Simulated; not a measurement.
Two free-standing sheets computed with a plane-wave code: LaP (honeycomb monolayer, relaxed with r2SCAN, a = 4.820 Å); LuSb (honeycomb monolayer, relaxed with r2SCAN, a = 4.951 Å). Levels count from the vacuum; they are Kohn-Sham or hybrid levels of free sheets, without interface dipoles, strain from stacking or quasiparticle shifts. The cells were built from prototypes, so some may not be known phases; no magnetic order is allowed.

| level | LaP valence top (eV) | LaP conduction bottom (eV) | LuSb valence top (eV) | LuSb conduction bottom (eV) |
| --- | --- | --- | --- | --- |
| PBE | -3.59 | -2.39 | -4.85 | -3.18 |
| r2SCAN | -3.72 | -2.14 | -5.07 | -2.93 |
| HSE06 | -4.09 | -2.15 | -5.27 | -2.82 |
| HSE06+SOC | -3.98 | -2.15 | -5.21 | -2.83 |
| PBE0 | -4.46 | -1.81 | -5.64 | -2.48 |

(1) Work out the band offsets of the pair with HSE06+SOC.

(2) Which type of alignment is that, and where do carriers collect?

(3) What is the lattice mismatch?

(4) Do the edges of LuSb straddle the water redox levels at pH 0, −4.44 and −5.67 eV?

Answers

(1) Valence offset: -3.98 − (-5.21) = 1.23 eV, with LaP on top. Conduction offset: |-2.15 − (-2.83)| = 0.68 eV, with LuSb lower.

(2) Type II: holes collect in LaP and electrons in LuSb, across an interlayer gap of -2.83 − (-3.98) = 1.15 eV. All levels in the table give this type.

(3) (4.951 − 4.820)/4.820 = +2.7 %, so a stack forms a moiré pattern or strains both layers.

(4) The conduction bottom, -2.83 eV, lies 1.61 eV above H⁺/H₂, and the valence top, -5.21 eV, 0.46 eV above O₂/H₂O: no.

Only the levels marked +SOC include spin-orbit coupling.

Timing: 14 timed runs behind this (inputs of 2 atoms) took 5.2 to 78 s of wall time each (median 15 s), on 2 threads of AMD EPYC 7R13 (Zen 3), plus one NVIDIA H100 GPU for 10 of the runs. Of these: PBE band structure (2 runs), 5.2 to 9.2 s each on 2 threads; HSE06 single point (2 runs), 44 to 59 s each on one NVIDIA H100 GPU, with 2 threads. Each time covers all that its run computed. The hosts were shared with other jobs. The program was a development build.
